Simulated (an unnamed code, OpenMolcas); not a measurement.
**Errors in the dipole moment**

9 molecules; the dipole moment in D, computed less measured. Shapes, held fixed at every level: PBE0-D4/def2-TZVP. No vibrational averaging. Dipoles are compared by magnitude; molecules under 1 D, whose direction can flip, are left out. Programs: OpenMolcas 26.06. Measured values: NIST CCCBDB.

Levels: A = SVWN5/6-311+G**; B = PBE/6-311+G**; C = M06-2X/6-311+G**.

```tsv
molecule	measured	A	B	C
PF3 (phosphorus trifluoride)	1.03	+0.21	+0.15	+0.46
CHCl3 (SMILES ClC(Cl)Cl)	1.01	+0.14	+0.12	+0.21
SiH2Cl2 (dichlorosilane (DCS))	1.13	+0.40	+0.34	+0.60
SO2F2 (sulfuryl fluoride)	1.12	-0.22	-0.21	-0.17
C2H2Cl2 (cis-1,2-Dichloroethene)	1.90	-0.14	-0.16	+0.06
C3H3N (acrylonitrile)	3.87	+0.14	+0.06	+0.18
C2H4F2 (1,1-difluoroethane)	2.27	+0.09	+0.01	+0.21
C2H5Cl (chloroethane)	2.05	+0.10	+0.07	+0.18
C3H4O (cyclopropanone)	2.67	+0.32	+0.21	+0.40
```

Task: Sum up the errors.

Result: 
```
           level           kind  mean error  mean absolute error  worst case
 SVWN5/6-311+G**            LDA      +0.116                0.196     SiH2Cl2
   PBE/6-311+G**            GGA      +0.066                0.148     SiH2Cl2
M06-2X/6-311+G**  global hybrid      +0.237                0.274     SiH2Cl2
```

On this set PBE/6-311+G** has the smallest mean absolute error and M06-2X/6-311+G** the largest. SVWN5/6-311+G** is too high in 7 of 9; PBE/6-311+G** is too high in 7 of 9; M06-2X/6-311+G** is too high in 8 of 9. The set is small.

M06-2X gives the largest dipole in every molecule. It therefore improves on the two semilocal functionals only where they fall short, in SO2F2 and cis-1,2-dichloroethene, and is worse in the other seven. Exact exchange counteracts the excessive delocalisation of semilocal functionals and usually leaves more charge on the electronegative atoms, which fits this shift, although the rest of the functional's form also contributes.

The ranking runs against the usual experience that hybrids give better dipoles than GGAs near the basis-set limit. The likely cause is the basis: a single set of polarisation functions often leaves dipoles too large, and PBE's smaller values would then benefit from cancellation. The large positive errors in SiH2Cl2 and PF3 at all three levels suggest such a shared source, as second-row central atoms are especially demanding of d functions. SO2F2, with its negative errors, shows that this is no uniform offset; there the S–O and S–F contributions partly oppose each other. PBE's lead thus supports its use with this basis, not the conclusion that its density is better.

Cost: PBE0-D4/def2-TZVP vibrational analysis in the unnamed code (6 runs, 4 to 8 atoms), 10 to 87 s each on 2 to 4 threads. The times give a sense of scale. Some hosts were shared, so the times are rough. One program was a development build of the unnamed code.
